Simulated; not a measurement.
Electric field gradients in AlIn

All numbers below come from an electronic-structure code, DFT PBEsol, scalar-relativistic, plane waves, PAW. Settings: 420 eV plane-wave cutoff, Γ-centred 16×16×8 mesh, Fermi-Dirac smearing of 0.15 eV. No spin polarisation.

The cell, relaxed at this level:
```yaml
crystal:
  lattice:
    - [2.70772, -1.57629, 0.11664]
    - [2.70772, 1.57629, 0.11664]
    - [-1.94334, 0.00000, 4.88726]
  atoms:
    - { symbol: Al, position: [0.00000, 0.00000, 0.00000] }
    - { symbol: In, position: [0.50000, 0.50000, 0.50000] }
```

The cell was built by swapping an element in a database structure (itself possibly hypothetical) and relaxing; it need not be the stable form of this composition. In a metal these results depend on the k mesh and the smearing. Spin–orbit coupling is left out, which matters for gradients at heavy nuclei.

Question: Give V_zz (10²¹ V/m²) and the asymmetry η at each distinct site.

Answer:
```tsv
atom	V_zz	η
Al (atom 1)	0.131	0.60
In (atom 2)	-3.56	0.00
```

Time and hardware: the run behind this (2 atoms in its input, 2 SCF iterations) took 8.6 s on one thread (processor not recorded). The program was a development build.
